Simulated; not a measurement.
Gradients around a point defect in WS2 with iodine replacing S

Defect: iodine replacing S, cell charge +1, 36 atoms; a supercell of WS2 (space group P6_3/mmc) built from a COD entry, with the ions relaxed around the defect (PBE).

```xyz
36
Lattice="6.3600 0.0000 0.0000 -4.7700 8.2619 0.0000 0.0000 0.0000 12.5000" Properties=species:S:1:pos:R:3 pbc="T T T"
W     0.0002    1.8361    3.0956
W    -1.5941    4.5918    3.0927
W    -3.1797    7.3397    3.0923
W     3.1801    1.8421    3.0884
W     1.5944    4.5921    3.0933
W     0.0000    7.3382    3.0926
W     1.6190    0.8938    9.4249
W     0.0004    3.7160    9.4201
W    -1.5928    6.4219    9.4510
W     4.7408    0.8915    9.4233
W     3.1793    3.6676    9.4345
W     1.5925    6.4390    9.4426
I     0.0001    1.8370    7.4276
S    -1.6118    4.6178    7.8663
S    -3.1641    7.3135    7.8675
S     3.1796    1.8368    7.8597
S     1.6110    4.6269    7.8648
S    -0.0161    7.3077    7.8660
S     1.5879    0.9185    1.5265
S     0.0006    3.6716    1.5285
S    -1.5902    6.4245    1.5242
S     4.7724    0.9176    1.5270
S     3.1797    3.6743    1.5219
S     1.5906    6.4253    1.5246
S    -0.0004    1.8400   10.9332
S    -1.5869    4.5799   11.0123
S    -3.1780    7.3535   11.0198
S     3.1802    1.8233   11.0059
S     1.5864    4.5928   11.0056
S    -0.0021    7.3511   11.0183
S     1.6010    0.9125    4.6517
S     0.0001    3.6849    4.6535
S    -1.5909    6.4241    4.6634
S     4.7594    0.9117    4.6516
S     3.1802    3.6735    4.6645
S     1.5912    6.4251    4.6641
```

Atoms are numbered from 1 in the order listed; like atoms form one site, named after its first atom.

The defect sits at fractional position (0.1668, 0.2223, 0.5942).

All values are calculated (DFT, r2SCAN, plane waves and PAW, scalar-relativistic, 500 eV cutoff, Γ-centred 4×3×2 k-points, Fermi–Dirac smearing 0.01 eV, cell charge +1), not measured.

C_Q = eQV_zz/h, which is 24.18 MHz for Q = 1 b and V_zz = 10²¹ V/m²; η = (V_xx − V_yy)/V_zz.

Moments used: Q(127I) = -688.2 mb; Q(33S) = -69.40 mb. A dash for C_Q marks nuclei without such a moment.

The last gradient column comes from a run on the pure host: its own cell of 6 atoms at the same lattice, r2SCAN, 12×12×3 k-points, ions relaxed with PBE. Small differences can come from the two k-meshes. The host run has forces up to 0.2 eV/Å, so its positions are off equilibrium and its gradients hang on them.

**Question.** List the sites by distance from the defect with their parameters.

**Answer.** The run is not spin-polarised.

| site | atoms alike | distance (Å) | to the next image (Å) | V_zz (10²¹ V/m²) | η | C_Q (MHz) | V_zz (η) in the pure host |
| --- | --- | --- | --- | --- | --- | --- | --- |
| I | 1 | 0.00 | 6.36 | 11.18 | 0.05 | -186 | S -4.63 (0.00) |
| W10 | 1 | 2.74 | 5.23 | -19.46 | 0.68 | – | -17.44 (0.00) |
| W7 | 1 | 2.74 | 5.23 | -19.60 | 0.69 | – | -17.44 (0.00) |
| W8 | 1 | 2.74 | 6.87 | -19.28 | 0.62 | – | -17.44 (0.00) |
| S16 | 1 | 3.21 | 3.21 | -4.79 | 0.07 | 8.03 | -4.63 (0.00) |
| S14 | 1 | 3.24 | 5.52 | -4.79 | 0.10 | 8.03 | -4.63 (0.00) |
| S15 | 1 | 3.25 | 5.53 | -4.71 | 0.11 | 7.91 | -4.63 (0.00) |
| S18 | 1 | 3.25 | 5.49 | -4.70 | 0.11 | 7.88 | -4.63 (0.00) |
| S17 | 1 | 3.25 | 5.49 | -4.85 | 0.10 | 8.14 | -4.63 (0.00) |
| S32 | 1 | 3.33 | 7.17 | -4.11 | 0.05 | 6.89 | -4.63 (0.00) |
| S31 | 1 | 3.34 | 5.59 | -4.10 | 0.03 | 6.88 | -4.63 (0.00) |
| S34 | 1 | 3.34 | 5.59 | -4.10 | 0.03 | 6.88 | -4.63 (0.00) |
| W6 | 1 | 5.38 | 7.00 | -17.45 | 0.01 | – | -17.44 (0.00) |
| S21 | 1 | 7.64 | 7.65 | -4.54 | 0.04 | 7.62 | -4.63 (0.00) |

The nearest sites are listed, then the nearest (where missing) and the farthest of each element: 14 of 36 sites, with |V_zz| up to 18.23 on the others.

Against the pure host, among the host's own atoms, the gradient tensor moves most on W7 at 2.74 Å, by 17.19 along its most changed direction (V_zz from -17.44 to -19.60); on S21, the farthest listed (7.64 Å), it moves by 0.13.

The impurity has 3 W at 2.74 Å.

The defect repeats with the cell of 36 atoms, so it feels its images. S16 and S21 lie about as near to a second image as to the first, so V_zz and η there (zeros too) aren't those beside a lone defect. The shape of the repeated cell lowers the symmetry of the defect's site from 3m to 1, so η and the spread among like neighbours partly reflect the cell. A uniform background compensates the cell's charge. Without spin–orbit coupling the gradients at and beside I and W can be off by some per cent, at some sites by more. With these PAW files V_zz is typically within 2 to 3 % of all-electron values, but misses above 10 % occur on I. At these positions the forces reach 0.3 eV/Å with r2SCAN.

Of two timed runs behind this (inputs of 6 to 36 atoms), the shorter took 2.5 min of wall time and the longer 2.7 min, on 1 to 4 threads of Arm Neoverse N1 or Arm Neoverse V2. Launch command of the longer: `dft run input.yaml --threads 4 --pin off --max-ram 8192MiB --backend cpu --events-out ev --progress --plain --runs-dir out`. The machines were shared, and the program was a development build.
